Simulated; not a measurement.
**Sn5Ge: a single-point run**

Wanted: a converged single-point run for Sn5Ge, and a check of what comes out. The structure is shown as the input types it. The cell is built on a prototype (ordering on diamond) and needn't be the phase found in nature.

Computed with an electronic-structure code (density functional or hybrid calculation with the settings of its input, plane waves (as first typed), unless a step's input says otherwise).

1 further run of the same task is left out (it didn't finish).

## (1) Starting point

It takes space group P3m1 (No. 156, trigonal). Conventional cell: a = 4.552 Å, b = 4.552 Å, c = 11.108 Å, α = 90.00°, β = 90.00°, γ = 120.00°. Ge (site symmetry 3m) has 4 Sn at 2.66 to 2.74 Å as nearest neighbours. Around Sn (site symmetry 3m) lie 4 Sn at 2.81 to 2.84 Å. Sn (site symmetry 3m) has 4 Sn at 2.81 to 2.83 Å as nearest neighbours. Around Sn (site symmetry 3m) lie 3 Ge at 2.74 Å and 1 Sn at 2.84 Å. Sn (site symmetry 3m) has 1 Ge at 2.66 Å and 3 Sn at 2.81 Å as nearest neighbours.

As a file:

```xyz
6
Lattice="4.5519 0.0000 0.0000 -2.2760 3.9421 0.0000 0.0000 0.0000 11.1084" Properties=species:S:1:pos:R:3 pbc="T T T"
Ge    0.0000    0.0000   -0.0099
Sn    2.2760    1.3140    7.4728
Sn    0.0000    2.6280    3.6444
Sn    2.2760    1.3140   10.3178
Sn    0.0000    2.6280    6.4749
Sn    0.0000    0.0000    2.6481
```

## (2) Input and run

The input, input.yaml:

```yaml
crystal:
  lattice:
    - [4.5519137648, 0.0, 0.0]
    - [-2.2759568824, 3.9420729561, 0.0]
    - [0.0, 0.0, 11.108431662]
  atoms:
    - { symbol: Ge, position: [0.0, 0.0, -0.0008948989] }
    - { symbol: Sn, position: [0.6666666667, 0.3333333333, 0.6727183715] }
    - { symbol: Sn, position: [0.3333333333, 0.6666666667, 0.3280768598] }
    - { symbol: Sn, position: [0.6666666667, 0.3333333333, 0.9288297054] }
    - { symbol: Sn, position: [0.3333333333, 0.6666666667, 0.5828803769] }
    - { symbol: Sn, position: [0.0, 0.0, 0.2383895853] }
kpoints:
  mp_grid: { grid: [6, 6, 2] }
hamiltonian:
  xc: pbe
scf:
  occupations: { method: fermi_dirac, width: 0.02 }
  n_extra_bands: 5
  max_iter: 72
output:
  forces: true
  stress: true
  eigenvalues: true
basis:
  ecutwfc: 160
```

Started as:

```console
$ dft run input.yaml --threads 4 --pin off --max-ram 4608MiB --backend cpu --events-out ev --progress --plain --runs-dir out
```

Q: Will this input give a usable result? If not, why, and what should change?

This run ends as converged, with warnings (cutoff below recommended). Its log warns: «basis.ecutwfc = 160 eV is below the records' recommended 420 eV ...»

Look at the input: basis.ecutwfc is 160. The cutoff lies far under what these potentials need. The potentials' recommended cutoff is 420 eV.

The test: delete basis.ecutwfc (the default then holds).

Of two timed runs behind this (inputs of 6 atoms), the shorter needed 2.5 s of wall time and the longer 6 s, on 4 threads of Arm Neoverse N1. Of these: PBE single point, 6 s. The hosts were shared with other jobs. The program was a development build.
